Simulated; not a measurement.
# Preparing BN (P6_3mc) as a host crystal

Aim: the runs on the perfect crystal BN (P6_3mc) that a defect calculation needs first.

Method: plane-wave PAW DFT, r2SCAN; relaxation of the host's cell and atoms; PAW set soft_1, in the first sound run; inputs show where later runs differ.

### Step 1. Set-up

The structure is hexagonal, space group P6_3mc (No. 186). The conventional cell has a = 2.550 Å, b = 2.550 Å, c = 4.200 Å, α = 90.00°, β = 90.00°, γ = 120.00°. Nearest to B lie 4 N at 1.56 to 1.58 Å. Nearest to N lie 4 B at 1.56 to 1.58 Å. Farther neighbours and most contacts between anions are not listed.

### Step 2. Host cell relaxation

Cell and atoms are relaxed together, until forces and stress fall under their thresholds.

File cell/input.yaml:

```yaml
crystal:
  lattice:
    - [2.55, 0.0, 0.0]
    - [-1.275, 2.2083648, 0.0]
    - [0.0, 0.0, 4.2]
  atoms:
    - { symbol: B, position: [0.333333, 0.666667, 0.0] }
    - { symbol: B, position: [0.666667, 0.333333, 0.5] }
    - { symbol: "N", position: [0.333333, 0.666667, 0.376] }
    - { symbol: "N", position: [0.666667, 0.333333, 0.876] }
basis:
  ecutwfc: 500
  xc_grid: 2
hamiltonian:
  xc: r2scan
  pseudopotentials: { kind: paw, paw: { folder: soft_1 } }
kpoints:
  mp_grid: { grid: [12, 12, 7] }
scf:
  occupations: { method: fixed }
  max_iter: 100
relax:
  f_tol: 0.005
  max_steps: 60
  cell: {}
output:
  forces: true
  stress: true
checkpoint:
  write: "../cell.run"
  compress: false
  write_wavefunctions: false
  write_every: 100000
```

Command:

```console
dft run input.yaml --threads 8 --pin off --max-ram 22609MiB --backend cpu --events-out ev --progress --plain --runs-dir out
```

Numbers of over 12 decimals in the logs are rounded to 6 here.

Output:

```text
[... repeated set-up lines and file paths are left out, and long positions are rounded to six places ...]
Warning: the atoms were moved onto the symmetric positions of the space group found under crystal.symmetry.tolerance 1.0e-5 (fractional; [...]
Engine: dft, aarch64-unknown-linux-gnu
Pseudopotentials: kind: paw
Pseudopotential: B, paw, valence charge 3, recommended cutoff 500 eV (meta_gga), soft_1/B.paw
Pseudopotential: N, paw, valence charge 5, recommended cutoff 500 eV (meta_gga), soft_1/N.paw
Functional definition: r2SCAN
  parameter k0 = 0.174
  parameter k1 = 0.065
  parameter a1 = 4.9479
  exchange = r2scan_x(k0 = k0, k1 = k1, a1 = a1)
  correlation = r2scan_c
Crystal: 4 atoms, lattice volume = 23.652 Å³
Basis set: ecut = 500 eV, 591 PW (Γ), exchange–correlation on 40×40×64 points (8 copies of the dense FFT grid, shifted against one another)
Bands: 12, of which v1, the nominal top of the filled ones, is band 8 counted from 1 (7 counted from 0)
Symmetry: 12 space group operations
Space group: P63mc (ITA 186), of the structure as read, at distance tolerance 2.9e-5 Å
k-points: 76 of 1008 (time reversal used)
Non-local potential: B, projectors of the file, l = 0: 2, l = 1: 2, l = 2: 1
Non-local potential: N, projectors of the file, l = 0: 2, l = 1: 2, l = 2: 1
PAW form: soft (Blöchl's): semilocal exchange-correlation on the pseudo side does not see the compensation charge
PAW frozen core: B, regenerated for the run's functional (the file was generated under x = pbe(κ = 0.804, μ = 0.219515), c = pbe(β = 0.066725))
PAW frozen core: N, regenerated for the run's functional (the file was generated under x = pbe(κ = 0.804, μ = 0.219515), c = pbe(β = 0.066725))
PAW one-centre angular grid: B, 302 points (default); XC on 223 of its mesh's 2233 points in the sphere
PAW one-centre angular grid: N, 302 points (default); XC on 160 Gauss nodes
Initial density: superposition of atomic densities (chi_scale 0.1, normalization cell, long waves kept (reshape's long-wave potential 0.00 eV rms))
Initial wavefunctions: pseudopotential atomic-orbital guess
Functional: x = r2scan, c = r2scan; τ floored in thin density (d = 2e-4 eV/Å³)
SCF iter   1: F=—  HF=-1088.451088 eV  |F-HF|=—  |Δ(HF+E_count)|=         —  Δρ=1.45e-1  dr2=4.03e0  dr2_τ=9.79e-1  ethr=3.10e-3  ⟨swp⟩=4.5  Hψ=4354  notcnv=0  defer=130
preconditioner: auto → none  [insulator: Δε(μ)=7.076 eV  Ē_g=19.270 eV  n_scr=2 (ndim 8)  ℏωp=30.5 eV  f_vac=0.000  ε∞_Penn≈3.5]
SCF iter   2: F=—  HF=-1087.871849 eV  |F-HF|=—  |Δ(HF+E_count)|=   5.79e-1  Δρ=6.09e-2  dr2=4.33e-1  dr2_τ=1.18e-1  ethr=3.10e-3  ⟨swp⟩=2.6  Hψ=2484  notcnv=0  defer=121
SCF iter   3: F=—  HF=-1087.926488 eV  |F-HF|=—  |Δ(HF+E_count)|=   5.46e-2  Δρ=2.52e-2  dr2=7.87e-2  dr2_τ=5.57e-3  ethr=2.71e-3  ⟨swp⟩=3.0  Hψ=1526  notcnv=0  defer=140
SCF iter   4: F=—  HF=-1087.939805 eV  |F-HF|=—  |Δ(HF+E_count)|=   1.33e-2  Δρ=1.86e-3  dr2=3.23e-4  dr2_τ=5.30e-5  ethr=4.92e-4  ⟨swp⟩=3.0  Hψ=1676  notcnv=0  defer=148
SCF iter   5: F=—  HF=-1087.940013 eV  |F-HF|=—  |Δ(HF+E_count)|=   2.07e-4  Δρ=2.60e-4  dr2=6.49e-6  dr2_τ=6.56e-7  ethr=2.02e-6  ⟨swp⟩=2.1  Hψ=1526  notcnv=0  defer=148
SCF iter   6: F=—  HF=-1087.940019 eV  |F-HF|=—  |Δ(HF+E_count)|=   5.69e-6  Δρ=2.42e-5  dr2=5.36e-8  dr2_τ=5.55e-9  ethr=6.25e-10  ⟨swp⟩=3.2  Hψ=3937  notcnv=0
SCF iter   7: F=-1087.940019 eV  HF=-1087.940019 eV  |F-HF|=2.09e-10  |Δ(HF+E_count)|=   7.54e-8  Δρ=1.90e-6  dr2=5.24e-10  dr2_τ=5.48e-11  ethr=3.35e-10  ⟨swp⟩=2.0  Hψ=3344  notcnv=0
SCF 1 converged in 7 iterations: F = -1087.940019 eV  dr2 = 5.24e-10
  greatest PAW one-centre occupation: 0.801 electrons in one spin orbital (limit 2), on the N atom at site 3 (counted from 0), in its partial waves of l = 0
relax step   1: F+E_penalty+E_count = -1087.94001867 eV  Δ(F+E_penalty+E_count) = +0.000e0 eV  max|allowed force component| = 1.353e-1 eV/Å  Δτ_max = 0.0000 Å  P = -1.325 GPa  Ω = 23.652 Å³  (7 SCF iters, dr2 threshold 1.00e-7 eV, accepted)
[... the SCF cycles and remarks between the steps are left out from here to the last step ...]
relax step   2: F+E_penalty+E_count = -1087.94170654 eV  Δ(F+E_penalty+E_count) = -1.688e-3 eV  max|allowed force component| = 1.188e-2 eV/Å  Δτ_max = 0.0031 Å  P = -0.585 GPa  Ω = 23.601 Å³  energy of the carried Pulay correction = +2.209e-5 eV  (4 SCF iters, dr2 threshold 4.00e-7 eV, accepted)
relax step   3: F+E_penalty+E_count = -1087.94202091 eV  Δ(F+E_penalty+E_count) = -3.144e-4 eV  max|allowed force component| = 2.086e-2 eV/Å  Δτ_max = 0.0007 Å  P = -0.400 GPa  Ω = 23.591 Å³  energy of the carried Pulay correction = +2.665e-5 eV  (3 SCF iters, dr2 threshold 4.00e-7 eV, accepted)
relax step   4: F+E_penalty+E_count = -1087.94209221 eV  Δ(F+E_penalty+E_count) = -7.130e-5 eV  max|allowed force component| = 1.001e-2 eV/Å  Δτ_max = 0.0007 Å  P = -0.018 GPa  Ω = 23.567 Å³  energy of the carried Pulay correction = +3.719e-5 eV  (3 SCF iters, dr2 threshold 4.00e-7 eV, accepted)
relax step   5: F+E_penalty+E_count = -1087.94209795 eV  Δ(F+E_penalty+E_count) = -5.742e-6 eV  max|allowed force component| = 4.649e-5 eV/Å  Δτ_max = 0.0002 Å  P = -0.000 GPa  Ω = 23.566 Å³  energy of the carried Pulay correction = +3.751e-5 eV  (3 SCF iters, dr2 threshold 1.68e-8 eV, accepted)
Initial wavefunctions: pseudopotential atomic-orbital guess (no wavefunctions were taken with the density)
iter 1 solved again at ethr=3.78e-8 eV; its pass at ethr=3.10e-3 eV (dr2=6.05e-6 eV) is discarded
SCF iter   1: F=—  HF=-1087.942060 eV  |F-HF|=—  |Δ(HF+E_count)|=         —  Δρ=1.39e-5  dr2=1.61e-8  dr2_τ=2.00e-8  ethr=3.78e-8  ⟨swp⟩=3.0  Hψ=7248  notcnv=0  defer=147
SCF iter   2: F=—  HF=-1087.942060 eV  |F-HF|=—  |Δ(HF+E_count)|=   2.37e-7  Δρ=6.46e-6  dr2=1.83e-9  dr2_τ=1.71e-9  ethr=1.01e-10  ⟨swp⟩=2.0  Hψ=1518  notcnv=0  defer=61
SCF iter   3: F=—  HF=-1087.942060 eV  |F-HF|=—  |Δ(HF+E_count)|=   2.61e-9  Δρ=3.05e-6  dr2=3.53e-10  dr2_τ=2.04e-10  ethr=1.15e-11  ⟨swp⟩=2.3  Hψ=1543  notcnv=0  defer=61
SCF iter   4: F=-1087.942060 eV  HF=-1087.942060 eV  |F-HF|=1.36e-12  |Δ(HF+E_count)|=  9.12e-10  Δρ=1.68e-7  dr2=2.34e-12  dr2_τ=5.52e-13  ethr=1.00e-12  ⟨swp⟩=3.0  Hψ=3599  notcnv=0
SCF 6 converged in 4 iterations: F = -1087.942060 eV  dr2 = 2.34e-12
relax step   6: F+E_penalty+E_count = -1087.94205987 eV  Δ(F+E_penalty+E_count) = +3.808e-5 eV  max|allowed force component| = 4.483e-5 eV/Å  Δτ_max = 0.0000 Å  P = +0.002 GPa  Ω = 23.566 Å³  stress off target by 2.48e-3 GPa  SCF on the basis re-selected at this cell (its energy is not comparable with the rows above)  (4 SCF iters)
basis re-selected at this cell: Δ(F+E_penalty+E_count) = +3.808e-5 eV, ΔP = +0.002 GPa vs the last step (what re-selecting the basis moved, of the pressure what is left beyond the Pulay correction that the steps carried, after the strain that the cell walked [...]
SCF converged after 4 iterations
Free energy (F): -1087.942060 eV
Harris-Foulkes:  -1087.942060 eV  (|F-HF|=1.36e-12)
Internal energy: -1087.942060 eV  (E = F + TS)
E sigma→0 (E₀):  -1087.942060 eV
Fermi energy:    11.199127 eV
--- Per-component energies (eV) ---
  E_band       = 44.146845
  E_kinetic    = 368.292036
  E_local      = -319.192704  (includes V_loc(G=0)·N_el)
  E_nonlocal   = 83.289279
  E_hartree    = 99.870121
  E_xc         = -183.986395
  E_vxc        = -253.298398  (∫ρ·V_xc dr)
  E_paw        = -419.678219  (= ΣΔE_a)
  E_vpaw       = -48.498134  (= ΣTr[D̂ρ^β])
  E_aug_tail   = 0.000046  (compensation charges beyond the density's cutoff)
  E_vtau       = 13.814463  (kinetic-family band-sum trace: ∫τ·v_τ [+ j·A + Jᵃ·Aᵃ] dr)
  E_ewald      = -716.440211
  E_core_change = -0.096014  (= ΣΔE_core)
  E_smearing   = -0.000000  (= −TS)
  E_closure    = -0.000000  (closes the sum)
  Σ components = -1087.942060   (vs F -1087.942060, Δ=0.00e0)
--- Forces (eV/Å), atoms counted from 1 ---
  atom   1  B      0.00000000     0.00000000    -0.00022888
  atom   2  B      0.00000000    -0.00000000    -0.00022888
  atom   3  N      0.00000000    -0.00000000    -0.00031853
  atom   4  N     -0.00000000     0.00000000    -0.00031853
  max |Σ_I F_I| component: 1.09e-3 eV/Å
--- Stress (GPa, compression-positive) ---
        0.002476       0.000000      -0.000000
       -0.000000       0.002476      -0.000000
       -0.000000      -0.000000       0.000364
  P = ⅓ Tr σ = 0.0018 GPa (0.018 kbar)
--- Relaxed structure (5 steps of the walk, 5 accepted, 1 SCFs on fresh bases) ---
  F+E_penalty+E_count = -1087.94205987 eV   max|allowed force component| = 4.483e-5 eV/Å   (the final SCF, on the basis selected at the relaxed cell)
  cell:  # Å, volume = 23.5664 Å³
    - [2.543319, 0, 0]
    - [-1.271660, 2.202579, 0]
    - [0, 0, 4.206879]
  atoms:
    - { symbol: B, position: [0.333333, 0.666667, 0.000698] }
    - { symbol: B, position: [0.666667, 0.333333, 0.500698] }
    - { symbol: N, position: [0.333333, 0.666667, 0.375302] }
    - { symbol: N, position: [0.666667, 0.333333, 0.875302] }
```

Run time: 4.4 s. Hardware: 8 threads of Arm Neoverse V2, shared host; peak memory 0.35 GiB; 24 s of CPU time.

Step by step:

| step | energy less that of the first step (eV) | largest force component (eV/Å) | pressure (GPa) | volume (Å³) |
| --- | --- | --- | --- | --- |
| 1 | 0.0000 | 0.1353 | -1.33 | 23.65 |
| 2 | -0.0017 | 0.0119 | -0.59 | 23.60 |
| 3 | -0.0020 | 0.0209 | -0.40 | 23.59 |
| 4 | -0.0021 | 0.0100 | -0.02 | 23.57 |
| 5 | -0.0021 | 0.0000 | 0.00 | 23.57 |
| 6* | -0.0020 | 0.0000 | 0.00 | 23.57 |

Relaxation steps marked * repeat the geometry before them on a plane-wave basis chosen anew for their cell, so energy and pressure can jump there.

The run keeps the 12 symmetry operations that it works with, so distortions that break them were not tested.

| conventional cell, symmetrised | before | after | change |
| --- | --- | --- | --- |
| a (Å) | 2.550 | 2.543 | -0.3 % |
| b (Å) | 2.550 | 2.543 | -0.3 % |
| c (Å) | 4.200 | 4.207 | +0.2 % |
| volume (Å³/atom) | 5.91 | 5.89 | -0.4 % |

The relaxed structure:

```xyz
4
Lattice="2.5433 0.0000 0.0000 -1.2717 2.2026 0.0000 0.0000 0.0000 4.2069" Properties=species:S:1:pos:R:3 pbc="T T T"
B     0.0000    1.4684    0.0029
B     1.2717    0.7342    2.1064
N     0.0000    1.4684    1.5789
N     1.2717    0.7342    3.6823
```

This step gave:

```
pressure : 0.001772 GPa
```

The relaxation ends with a largest force component of 4.5e-5 eV/Å and a pressure of 0.00 GPa.

### Step 3. Dielectric tensors of the host

The response to a uniform electric field gives the electronic dielectric tensor.

This step: plane-wave PAW DFPT, PBEsol; dielectric tensors, Born charges and zone-centre modes of the host; PAW set soft_1.

File eps/input.yaml:

```yaml
crystal:
  lattice:
    - [2.5433192133, 0.0, 0.0]
    - [-1.2716596067, 2.2025790487, 0.0]
    - [0.0, 0.0, 4.2068785944]
  atoms:
    - { symbol: B, position: [0.3333333333, 0.6666666667, 0.0006978794] }
    - { symbol: B, position: [0.6666666667, 0.3333333333, 0.5006978794] }
    - { symbol: "N", position: [0.3333333333, 0.6666666667, 0.3753021206] }
    - { symbol: "N", position: [0.6666666667, 0.3333333333, 0.8753021206] }
basis:
  ecutwfc: 420
hamiltonian:
  xc: pbesol
  pseudopotentials: { kind: paw, paw: { folder: soft_1 }, xc_functional: pbe }
kpoints:
  mp_grid: { grid: [11, 11, 6] }
scf:
  occupations: { method: fixed }
  max_iter: 100
phonons:
  method: dfpt
  dielectric: true
  rigid_motions: translations
```

Output:

```text
[...]
Crystal: 4 atoms, lattice volume = 23.566 Å³
Basis set: ecut = 420 eV, 465 PW (Γ), exchange–correlation on 36×36×60 points (8 copies of the dense FFT grid, shifted against one another)
Bands: 12, of which v1, the nominal top of the filled ones, is band 8 counted from 1 (7 counted from 0)
Symmetry: 12 space group operations
k-points: 204 of 726 (irreducible under 2 space group operations, time reversal used)
[...]
SCF iter   1: F=—  HF=-1068.890939 eV  |F-HF|=—  |Δ(HF+E_count)|=         —  Δρ=1.40e-1  dr2=3.73e0  ethr=3.10e-3  ⟨swp⟩=4.0  Hψ=11151  notcnv=0  defer=183
[...]
SCF iter   8: F=-1067.612338 eV  HF=-1067.612338 eV  |F-HF|=1.14e-12  |Δ(HF+E_count)|=  5.52e-10  Δρ=1.81e-7  dr2=3.59e-12  ethr=1.00e-12  ⟨swp⟩=5.1  Hψ=15161  notcnv=0
SCF 1 converged in 8 iterations: F = -1067.612338 eV  dr2 = 3.59e-12
[...]
NSCF: frozen V_eff on 6 k-points
DFPT response loops at Γ: preconditioner auto → none (the input reference at scf.mixing.eps_inf says where Resta's filter doesn't serve); β = 0.50; Broyden in place of MSR1
── the response to a field inside a basis, on 12×12×6 k-points: an SCF that follows is theirs, and a resumed run solves both again ──
Bands: 9, of which v1, the nominal top of the filled ones, is band 8 counted from 1 (7 counted from 0)
k-points: 126 of 864 (irreducible under 4 space group operations, time reversal used)
[...]
Eigensolver: Dense (126 Hₖ)
SCF iter   1: F=—  HF=-1067.614819 eV  |F-HF|=—  |Δ(HF+E_count)|=         —  Δρ=4.49e-4  dr2=5.90e-6  ethr=1.00e-1
[...]
SCF iter   4: F=-1067.614825 eV  HF=-1067.614825 eV  |F-HF|=5.61e-10  |Δ(HF+E_count)|=   9.16e-8  Δρ=5.77e-6  dr2=2.21e-9  ethr=2.75e-9
SCF 1 converged in 4 iterations: F = -1067.614825 eV  dr2 = 2.21e-9
[...]
SCF converged after 8 iterations
Free energy (F): -1067.612338 eV
[...]
Internal energy: -1067.612338 eV  (E = F + TS)
E sigma→0 (E₀):  -1067.612338 eV
Fermi energy:    11.321710 eV
[...]
--- Band table (eV; the first three rows and the last of 204) ---
  k-point 0: bands = [... 4 lower, 9.1813, 11.0504, 11.3217, 11.3217, 19.6488, 19.6488, 19.8744, 20.8198]
  k-point 1: bands = [... 4 lower, 9.2995, 10.1459, 11.1436, 11.1436, 19.8481, 19.8481, 20.2375, 20.8126]
  [... further k-points left out ...]
--- Phonons (Γ-DFPT): 4 representative perturbations + reference, on 204 of 726 k-points (Σ response iterations 12) ---
  k mesh reduced under 2 symmetry operations, with k and −k counted as one. Each operation leaves every solved perturbation unchanged. A smaller set is not considered because the run solves the response to a homogeneous field
  ASR residual: 2.962e-5 → 0.000e0 eV/Å²; symmetrization residual: 1.964e-5 eV/Å²
  ASR residual per site (eV/Å²): 2.96e-5 2.96e-5 2.57e-5 2.57e-5
  Γ frequencies (cm⁻¹): 0.00 0.00 0.00 468.42 468.42 957.31 957.31 960.89 1020.16 1054.70 1054.70 1113.97
  ε∞ (high-frequency dielectric tensor):
        4.593584    -0.000000     0.000000
       -0.000000     4.593584     0.000000
        0.000000     0.000000     4.757221
  ε⁰ (static dielectric tensor: ions relaxed, cell fixed):
        6.672743    -0.000000     0.000000
       -0.000000     6.672743    -0.000000
        0.000000    -0.000000     7.225739
  ε⁰ − ε∞ (ionic part):
        2.079159    -0.000000     0.000000
       -0.000000     2.079159    -0.000000
        0.000000    -0.000000     2.468518
  softest optical mode at Γ: 468.42 cm⁻¹; the repairs (sum rule, projections) moved no ω² at Γ by more than (2.58 cm⁻¹)²
  Born effective charges Z* (e; rows j = field, columns β = displacement):
    site 0:
         1.83825   -0.00000    0.00000
        -0.00000    1.83825   -0.00000
         0.00000    0.00000    1.93740
    site 1:
         1.83825   -0.00000    0.00000
        -0.00000    1.83825   -0.00000
         0.00000   -0.00000    1.93740
    site 2:
        -1.83825    0.00000   -0.00000
         0.00000   -1.83825    0.00000
        -0.00000   -0.00000   -1.93740
    site 3:
        -1.83825    0.00000   -0.00000
         0.00000   -1.83825   -0.00000
        -0.00000    0.00000   -1.93740
  Z* charge neutrality: 1.396e-3 e pre-enforcement
  solved inside a basis spanned on kpoints, on 12×12×6 k-points, its susceptibility summed on 16×16×8: ε∞ is read to err by 1.2e-2, Z* by 7.1e-3 e (field_mesh: kpoints solves on kpoints); Z* is corrected for what the basis lacks
  optical modes at Γ without the LO–TO term, one row a degenerate level:
      ω (cm⁻¹)  modes    IR ((D/Å)²/amu)
        468.42      2             0.0000
        957.31      2             0.0000
        960.89      1             0.0000
       1020.16      1            28.3862
       1054.70      2            51.1106
       1113.97      1             0.0000
  optical modes at Γ + LO–TO along q̂ = [1.0000, 0.0000, 0.0000]:
      ω (cm⁻¹)  modes    IR ((D/Å)²/amu)
        468.42      2             0.0000
        957.31      2             0.0000
        960.89      1             0.0000
       1020.16      1            28.3862
       1054.70      1            25.5553
       1113.97      1             0.0000
       1271.18      1            25.5553
  optical modes at Γ + LO–TO along q̂ = [0.0000, 1.0000, 0.0000]:
      ω (cm⁻¹)  modes    IR ((D/Å)²/amu)
        468.42      2             0.0000
        957.31      2             0.0000
        960.89      1             0.0000
       1020.16      1            28.3862
       1054.70      1            25.5553
       1113.97      1             0.0000
       1271.18      1            25.5553
  optical modes at Γ + LO–TO along q̂ = [0.0000, 0.0000, 1.0000]:
      ω (cm⁻¹)  modes    IR ((D/Å)²/amu)
        468.42      2             0.0000
        957.31      2             0.0000
        960.89      1             0.0000
       1054.70      2            51.1106
       1113.97      1             0.0000
       1257.29      1            28.3862
```

Elapsed: 14 s, on 8 threads; peak memory 0.56 GiB; 79 s of CPU time.

In the SCF lines HF is the Harris–Foulkes energy and dr2 the Hartree energy of the density residual, in eV; the loop may stop once dr2 is under the threshold and the program's other checks hold. Hψ counts applications of the Hamiltonian.

Electronic dielectric tensor:

```
4.59 0.00 0.00
0.00 4.59 0.00
0.00 0.00 4.76
```

Static dielectric tensor:

```
6.67 0.00 0.00
0.00 6.67 0.00
0.00 0.00 7.23
```

The principal values of the electronic dielectric tensor are 4.59, 4.59 and 4.76. The principal values of the static dielectric tensor are 6.67, 6.67 and 7.23.

### Step 4. Primitive cell on a dense mesh

A dense mesh gives the host's converged energy, against which the supercell's sampling is tested.

This step: plane-wave PAW DFT, r2SCAN; single point of the host's primitive cell on a dense mesh; PAW set soft_1.

File dense/input.yaml:

```yaml
crystal:
  lattice:
    - [2.5433192133, 0.0, 0.0]
    - [-1.2716596067, 2.2025790487, 0.0]
    - [0.0, 0.0, 4.2068785944]
  atoms:
    - { symbol: B, position: [0.3333333333, 0.6666666667, 0.0006978794] }
    - { symbol: B, position: [0.6666666667, 0.3333333333, 0.5006978794] }
    - { symbol: "N", position: [0.3333333333, 0.6666666667, 0.3753021206] }
    - { symbol: "N", position: [0.6666666667, 0.3333333333, 0.8753021206] }
basis:
  ecutwfc: 500
  xc_grid: 2
hamiltonian:
  xc: r2scan
  pseudopotentials: { kind: paw, paw: { folder: soft_1 } }
kpoints:
  mp_grid: { grid: [12, 12, 7] }
scf:
  occupations: { method: fermi_dirac, width: 0.01 }
  max_iter: 80
```

Output:

```text
[...]
Crystal: 4 atoms, lattice volume = 23.566 Å³
Basis set: ecut = 500 eV, 591 PW (Γ), exchange–correlation on 40×40×64 points (8 copies of the dense FFT grid, shifted against one another)
Bands: 12, of which v1, the nominal top of the filled ones, is band 8 counted from 1 (7 counted from 0)
Symmetry: 12 space group operations
[...]
k-points: 76 of 1008 (time reversal used)
[...]
SCF iter   1: F=—  HF=-1088.456537 eV  |F-HF|=—  |Δ(HF+E_count)|=         —  Δρ=1.46e-1  dr2=4.04e0  dr2_τ=9.87e-1  ethr=3.10e-3  ⟨swp⟩=5.0  Hψ=5125  notcnv=0
[...]
SCF iter   7: F=-1087.942060 eV  HF=-1087.942060 eV  |F-HF|=1.68e-10  |Δ(HF+E_count)|=   7.70e-8  Δρ=1.79e-6  dr2=4.60e-10  dr2_τ=4.93e-11  ethr=3.32e-10  ⟨swp⟩=1.0  Hψ=2736  notcnv=0
SCF 1 converged in 7 iterations: F = -1087.942060 eV  dr2 = 4.60e-10
[...]
SCF converged after 7 iterations
Free energy (F): -1087.942060 eV
[...]
Internal energy: -1087.942060 eV  (E = F + TS)
E sigma→0 (E₀):  -1087.942060 eV
Fermi energy:    14.071150 eV
[...]
```

Elapsed: 1.1 s, on 8 threads; peak memory 0.32 GiB; 5.3 s of CPU time.

(Continued in part 2 of 4.)

[Logs are printed without paths, hosts, clocks, repeated set-up lines and the standing remarks that a program may print on its own settings, such as how far it seeks lower states.]

[Hosts, paths, dates, database ids (printed as entryN), source tags and the programs' standing remarks are cut or masked in the printed files.]

[Runs of the host that timed out are not shown.]

[For some hosts the program warned that the k-mesh of the response run may be too coarse for force constants and the static dielectric constant; such warnings are not always shown.]
